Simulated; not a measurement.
input.yaml

```yaml
crystal:
  lattice:
    - [2.7393865607, 0.0, 0.0]
    - [-1.3696932803, 2.3723783523, 0.0]
    - [0.0, 0.0, 4.7455794536]
  atoms:
    - { symbol: Pt, position: [0.3333333333, 0.6666666667, 0.25] }
    - { symbol: Pt, position: [0.6666666667, 0.3333333333, 0.75] }
hamiltonian:
  xc: r2scan
  pseudopotentials:
    kind: paw_fr
    paw:
      Pt: "pseudopotentials/Pt.paw"
basis:
  ecutwfc: 500
  fft_grid_basis: typed
kpoints:
  mp_grid: { grid: [13, 13, 7], shift: [0, 0, 0] }
magnetization:
  noncollinear: true
  spin_orbit: true
scf:
  occupations: { method: fermi_dirac, width: 0.1 }
```

and its output:

```
Engine: dft, x86_64-unknown-linux-gnu
Pseudopotentials: kind: paw_fr
Pseudopotential: Pt, paw_fr, valence charge 18, recommended cutoff 500 eV (meta_gga) 
Functional definition: r2SCAN
  parameter k0 = 0.174
  parameter k1 = 0.065
  parameter a1 = 4.9479
  exchange = r2scan_x(k0 = k0, k1 = k1, a1 = a1)
  correlation = r2scan_c
non-collinear run that drives no moment, with spin-orbit: no starting moment large enough to seed its density (crystal.atoms[].spin), no starting occupations that ask for one, no magnetisation constraint and no magnetic field, so the semilocal B_xc is pinned to zero
Crystal: 2 atoms, lattice volume = 30.841 Å³
Basis set: ecut = 500 eV, 749 PW (Γ), exchange–correlation on 80×80×144 points (64 copies of the dense FFT grid, shifted against one another)
Bands: 44, of which v1, the nominal top of the filled ones, is band 36 counted from 1 (35 counted from 0)
Symmetry: 24 space group operations + 24 with time reversal
Magnetic group: BNS 194.264 (UNI 1494), of the structure as read, at distance tolerance 3.1e-5 Å
k-points: 84 of 1183
Projection manifold: j_resolved (fully-relativistic pseudo-atomic orbitals)
Non-local potential: Pt, projectors of the file, l = 0: 3, l = 1: 4, l = 2: 4, l = 3: 2
PAW form: soft (Blöchl's): semilocal exchange-correlation on the pseudo side does not see the compensation charge
PAW frozen core: Pt, regenerated for the run's functional (the file was generated under x = pbe(κ = 0.804, μ = 0.2195149727645171), c = pbe(β = 0.06672455060314922))
PAW one-centre angular grid: Pt, 590 points (default); XC on 160 Gauss nodes
Initial density: superposition of atomic densities (chi_scale 0.1, normalization cell)
Initial wavefunctions: pseudopotential atomic-orbital guess
Functional: x = r2scan, c = r2scan; τ floored in thin density (d = 2e-4 eV/Å³)
SCF iter   1: F=—  HF=-25024.047872 eV  |F-HF|=—  |Δ(HF+E_count)|=         —  Δρ=6.69e-2  dr2=1.28e0  dr2_τ=1.24e-2  dr2_m=0.00e0 (ungated)  ethr=3.10e-3  |M|=0.00e0 ∫|m|=0.00e0 μB  |m|>n=0.0e0 m-floor=0.0e0 τ_xc=0.0e0  β_m=0.30  ⟨swp⟩=6.8  Hψ=8065  notcnv=0  defer=32
spin=Noncollinear: Kerker preconditioning applied to the charge; magnetization (m_x, m_y, m_z) channels mix plain (no charge-response kernel on spin).
SCF iter   2: F=—  HF=-25023.825517 eV  |F-HF|=—  |Δ(HF+E_count)|=   2.22e-1  Δρ=4.63e-2  dr2=5.94e-1  dr2_τ=7.14e-3  dr2_m=0.00e0 (ungated)  ethr=3.10e-3  |M|=0.00e0 ∫|m|=0.00e0 μB  |m|>n=0.0e0 m-floor=0.0e0 τ_xc=0.0e0  β_m=0.61  ⟨swp⟩=2.0  Hψ=2382  notcnv=0  defer=110
SCF iter   3: F=—  HF=-25023.772483 eV  |F-HF|=—  |Δ(HF+E_count)|=   5.30e-2  Δρ=9.26e-3  dr2=1.58e-2  dr2_τ=2.68e-4  dr2_m=0.00e0 (ungated)  ethr=1.65e-3  |M|=0.00e0 ∫|m|=0.00e0 μB  |m|>n=0.0e0 m-floor=0.0e0 τ_xc=0.0e0  β_m=0.80  ⟨swp⟩=2.0  Hψ=2844  notcnv=0  defer=114
SCF iter   4: F=—  HF=-25023.781550 eV  |F-HF|=—  |Δ(HF+E_count)|=   9.07e-3  Δρ=2.83e-3  dr2=2.00e-3  dr2_τ=6.90e-5  dr2_m=0.00e0 (ungated)  ethr=4.40e-5  |M|=0.00e0 ∫|m|=0.00e0 μB  |m|>n=0.0e0 m-floor=0.0e0 τ_xc=0.0e0  β_m=0.87  ⟨swp⟩=2.0  Hψ=2901  notcnv=0  defer=114
SCF iter   5: F=—  HF=-25023.781343 eV  |F-HF|=—  |Δ(HF+E_count)|=   2.07e-4  Δρ=3.87e-4  dr2=2.95e-5  dr2_τ=2.59e-6  dr2_m=0.00e0 (ungated)  ethr=5.55e-6  |M|=0.00e0 ∫|m|=0.00e0 μB  |m|>n=0.0e0 m-floor=0.0e0 τ_xc=0.0e0  β_m=0.93  ⟨swp⟩=2.1  Hψ=2765  notcnv=0  defer=114
SCF iter   6: F=—  HF=-25023.781398 eV  |F-HF|=—  |Δ(HF+E_count)|=   5.53e-5  Δρ=1.26e-4  dr2=2.84e-6  dr2_τ=4.73e-8  dr2_m=0.00e0 (ungated)  ethr=8.18e-8  |M|=0.00e0 ∫|m|=0.00e0 μB  |m|>n=0.0e0 m-floor=0.0e0 τ_xc=0.0e0  β_m=0.97  ⟨swp⟩=2.3  Hψ=3253  notcnv=0  defer=114
SCF iter   7: F=—  HF=-25023.781405 eV  |F-HF|=—  |Δ(HF+E_count)|=   7.42e-6  Δρ=3.14e-5  dr2=2.06e-7  dr2_τ=7.04e-9  dr2_m=0.00e0 (ungated)  ethr=7.90e-9  |M|=0.00e0 ∫|m|=0.00e0 μB  |m|>n=0.0e0 m-floor=0.0e0 τ_xc=0.0e0  β_m=0.98  ⟨swp⟩=2.0  Hψ=2663  notcnv=0  defer=114
SCF iter   8: F=-25023.781406 eV  HF=-25023.781406 eV  |F-HF|=1.18e-8  |Δ(HF+E_count)|=   4.22e-7  Δρ=7.53e-6  dr2=1.52e-8  dr2_τ=4.69e-10  dr2_m=0.00e0 (ungated)  ethr=2.78e-10  |M|=0.00e0 ∫|m|=0.00e0 μB  |m|>n=0.0e0 m-floor=0.0e0 τ_xc=0.0e0  ⟨swp⟩=3.0  Hψ=4245  notcnv=0
SCF 1 converged in 8 iterations: F = -25023.781406 eV  dr2 = 1.52e-8
SCF converged after 8 iterations
Magnetization: |M| = 0.0000 μB,  M = (+0.0000, +0.0000, +0.0000) μB
Absolute magnetization: 0.0000 μB (∫|m|)
  site 0: m = (+0.0000, +0.0000, +0.0000) μB, |m| = 0.0000 μB  (R = 1.13 Å)
  site 1: m = (+0.0000, +0.0000, +0.0000) μB, |m| = 0.0000 μB  (R = 1.13 Å)
Free energy (F): -25023.781406 eV
Harris-Foulkes:  -25023.781406 eV  (|F-HF|=1.18e-8)
Internal energy: -25023.697085 eV  (E = F + TS)
E sigma→0 (E₀):  -25023.739245 eV
Entropy (-TS):   -0.084321 eV (-42.160 meV/atom)
Fermi energy:    22.561201 eV
--- Per-component energies (eV) ---
  E_band       = -324.904568
  E_kinetic    = 1275.096514
  E_local      = -2984.843977  (includes V_loc(G=0)·N_el)
  E_nonlocal   = 380.460133
  E_hartree    = 1110.842186
  E_xc         = -500.587530
  E_vxc        = -675.703423  (∫ρ·V_xc dr)
  E_paw        = -18893.249584  (= ΣΔE_a)
  E_vpaw       = -584.792389  (= ΣTr[D̂ρ^β])
  E_aug_tail   = 0.000281  (compensation charges beyond the density's cutoff)
  E_vtau       = 43.189162  (kinetic-family band-sum trace: ∫τ·v_τ [+ j·A + Jᵃ·Aᵃ] dr)
  E_ewald      = -5410.918156
  E_core_change = -0.496952  (= ΣΔE_core)
  E_smearing   = -0.084321  (= −TS)
  E_closure    = -0.000000  (closes the sum)
  Σ components = -25023.781406   (vs F -25023.781406, Δ=0.00e0)
```

Command:

```sh
dft run input.yaml --threads 1 --pin off --max-ram 3584MiB --backend cpu --events-out ev --progress --plain --runs-dir out
```

On 1 thread of Intel(R) Xeon(R) Platinum 8259CL CPU @ 2.50GHz (Skylake/Cascade Lake) (shared host) this took about 34 s of wall time and 34 s of CPU time.
